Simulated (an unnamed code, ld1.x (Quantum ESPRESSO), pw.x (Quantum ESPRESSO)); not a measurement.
# Equation-of-state test of one TM potential (aluminium (Al))

ld1.x (Quantum ESPRESSO) 7.5 input, shortened:

```
&input
   title='Al', zed=13., rel=1, dft='PBE', iswitch=3,
   config='[Ne] 3s1 3p0 3d-2'
 /
 &inputp
   pseudotype=2, tm=.true., lloc=2,
   nlcc=.false.
 /
3
3S  1  0   1.00   0.00  1.30  1.30  0.0
3P  2  1   0.00   0.00  2.10  2.10  0.0
3D  3  2  -2.00   0.15  2.15  2.15  0.0
 &test
   configts(1)='3s1 3p0'
 /
```

Crystal test: diamond Al in pw.x 7.5, no spin, 8³ k-points, Fermi–Dirac smearing 0.01 Ry, cutoffs 100/400 Ry. The reference is all-electron LAPW (unnamed code) with the same functional, mesh and smearing; V0 and B0 come from Birch–Murnaghan fits to the pressures at five volumes. Errors are pseudo minus all-electron; Δ is the rms difference of the E(V) curves that follow from these fits, minima aligned, over ±6 % about the mean V0. Mesh and smearing are coarse, so the numbers serve the comparison and aren't converged zero-temperature values; the lattice is a test structure that the element need not adopt.

All-electron: a0 = 6.051 Å (V0 = 27.69 Å³/atom), B0 = 36.9 GPa.

Task: How far does the potential miss the all-electron equation of state?

Result: mean pressure error (GPa): -0.34; a0 (Å): 6.032; a0 error (%): -0.31; B0 error (%): +0.2; Δ (meV/atom): 2.1.

```json
{"V (Å³/atom)": "26.322", "P all-electron (GPa)": "2.08", "P pseudo (GPa)": "1.66"}
{"V (Å³/atom)": "27.014", "P all-electron (GPa)": "0.96", "P pseudo (GPa)": "0.58"}
{"V (Å³/atom)": "27.707", "P all-electron (GPa)": "-0.02", "P pseudo (GPa)": "-0.36"}
{"V (Å³/atom)": "28.400", "P all-electron (GPa)": "-0.88", "P pseudo (GPa)": "-1.19"}
{"V (Å³/atom)": "29.092", "P all-electron (GPa)": "-1.64", "P pseudo (GPa)": "-1.92"}
```

Task: At the middle volume, how do free energy and pressure move when the wave cutoff is lowered (ecutrho kept at four times it)?

Result:

```csv
cutoff (Ry),shift of F (meV/atom),shift of P (GPa)
45,+37.4,-1.39
60,+8.7,-0.01
80,+1.6,-0.09
```

The run at the middle volume (29 k-points, 11 iterations) took about 38 s on one core of a shared host (Neoverse-V1, 32 threads, 247 GiB, load 14).
